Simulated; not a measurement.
Computed with an electronic-structure code, DFT PBE, scalar-relativistic, plane waves, PAW. All cells share a 420 eV cutoff and Γ-centred k meshes spaced at most about 0.3 Å⁻¹ (2π included). No spin polarisation.

Temperature and zero-point effects are left out.

Question: Order these relaxed structures of Sc2SnSe5 by energy, lowest first, with the energy over the lowest of them.
A.

```
CELL_PARAMETERS angstrom
1.93840 1.11913 17.67298
-1.93840 1.11913 17.67298
0.00000 -2.23827 17.67298
ATOMIC_POSITIONS crystal
Sc 0.20036 0.20036 0.20036
Sc 0.79964 0.79964 0.79964
Sn 0.00000 0.00000 0.00000
Se 0.50000 0.50000 0.50000
Se 0.89245 0.89245 0.89245
Se 0.10755 0.10755 0.10755
Se 0.69671 0.69671 0.69671
Se 0.30329 0.30329 0.30329
```

B.

```
CELL_PARAMETERS angstrom
2.75955 -6.74296 0.00000
2.75955 6.74296 0.00000
0.00000 0.00000 12.81128
ATOMIC_POSITIONS crystal
Sc 0.83524 0.16476 0.06239
Sc 0.83524 0.16476 0.43761
Sc 0.16476 0.83524 0.56239
Sc 0.16476 0.83524 0.93761
Sn 0.19132 0.80868 0.25000
Sn 0.80868 0.19132 0.75000
Se 0.31487 0.68513 0.07537
Se 0.03276 0.96724 0.09431
Se 0.74969 0.25031 0.25000
Se 0.31487 0.68513 0.42463
Se 0.03276 0.96724 0.40569
Se 0.68513 0.31487 0.57537
Se 0.96724 0.03276 0.59431
Se 0.25031 0.74969 0.75000
Se 0.68513 0.31487 0.92463
Se 0.96724 0.03276 0.90569
```

Answer: A (0 meV/atom), B (72 meV/atom). Forms: A R-3m; B Cmcm. Counting Se atoms around Sc and Sn (those within 1.25 times the shortest such distance or 1.15 times the sum of covalent radii, 1.27 where that leaves under three; a plus sign parts nearer from farther groups): A has Sc 3+3, Sn 6; B has Sc 6, Sn 6. B holds Se–Se pairs (shortest 2.57 Å); in A the shortest Se–Se distance is 3.85 Å. Both come from invented guesses.

Weakly bound directions are ill-defined at this level, which has no dispersion term (R-3m), and this can change margins and order among such cells. Cells relaxed within their symmetry can be saddle points. Some candidate types were left out of the draw beforehand, so a known form may be missing.
